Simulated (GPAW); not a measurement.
Crystal: Si.

```
CELL_PARAMETERS angstrom
4.12095 0.00000 0.00000
-2.06047 3.56885 0.00000
0.00000 0.00000 2.65479
ATOMIC_POSITIONS crystal
Si 0.33333 0.66667 0.50000
Si 0.66666 0.33334 0.50000
```

The cell was built by a generator and needn't be a form met in nature.

```yaml
Program: GPAW 26.7.0
Task: relaxation of cell and atoms
Functional: PBEsol
Dispersion: D3(BJ)+ATM
Potentials_or_basis: PAW data sets generated in the run's folder for this functional
Cutoff: 600 eV
Basis: pw
k_mesh: 8 × 8 × 10
Occupations: fermi-dirac, width 0.05 eV
Spin: no spin polarisation
```

At the start: pressure -3.7 GPa; volume 19.52 Å³/atom.

Task: Where does the relaxation end?

Result: Over 4 steps the energy falls by 10.3 meV/atom and the volume is 18.68 Å³/atom (-4.3 %); space group P6/mmm (No. 191, to 0.05 Å).

Step by step:
| step | energy change (eV) | largest force (eV/Å) | pressure (GPa) | volume (Å³) |
| --- | --- | --- | --- | --- |
| 1 | 0.0000 | 0.0000 | -3.69 | 39.04 |
| 2 | -0.0079 | 0.0000 | -2.94 | 38.67 |
| 3 | -0.0206 | 0.0000 | 0.20 | 37.29 |
| 4 | -0.0207 | 0.0000 | 0.01 | 37.37 |

Final structure:
```
Si
1.0
     4.06788    0.00000    0.00000
    -2.03394    3.52289    0.00000
     0.00000    0.00000    2.60743
Si
2
Direct
  0.33333 0.66667 0.50000
  0.66666 0.33334 0.50000
```

Caveat: the real-space grid changes only in steps as the cell moves; pairwise dispersion overbinds metals, which lowers pressure and volume.

Run time: the GPAW run behind this (2 atoms in its input) took 93 s on one thread of Arm Neoverse V1. The host was shared with other jobs.
